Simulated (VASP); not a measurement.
Crystal: VO.

```
V O
1.0
     2.32687    2.32687    0.00000
    -2.32687    2.32687    0.00000
     0.00000    0.00000    4.65374
V O
2 2
Direct
  0.00000 0.00000 0.00000
  0.50000 0.50000 0.50000
  0.50000 0.00000 0.25000
  0.00000 0.50000 0.75000
```

The cell was built by a generator and needn't be a form met in nature.

Base run:

```yaml
Program: VASP 6.6.1
Functional: PBE
Potentials_or_basis: VASP PAW PBE potentials, release 64 (V_sv, O)
Cutoff: 520 eV
k_mesh: 7 × 7 × 5
Occupations: fermi-dirac, width 0.0204 eV
Spin: collinear spin, typed start
Starting_moments: "[3.0, -3.0, 0.0, 0.0] μB"
Hubbard_terms: V d U = 2.66 eV
```

Its results: net moment 0.00 μB per cell; site moments V +2.07, -2.07; O -0.00 μB.

The run is repeated on the same cell with these changes: further incar settings from ALGO = Normal; EDIFF = 1e-06; NBANDS = 31; ISYM = 0 to ALGO = Normal; EDIFF = 1e-06; moments at the start from [3.0, -3.0, 0.0, 0.0] to [3.0, 3.0, 0.0, 0.0]. What comes out?

Net moment 5.10 μB per cell; site moments V +2.23; O +0.00 μB.

Run times: of two timed runs behind this (inputs of 4 atoms), the shorter took 78 s of wall time and the longer 2.4 min, on one MPI rank of Intel Xeon 6975P-C (Granite Rapids). Of these: PBE+U single point, 2.4 min. Launch command: `mpirun -np 1 vasp_std > vasp.out`. The hosts were shared, so the times are rough.
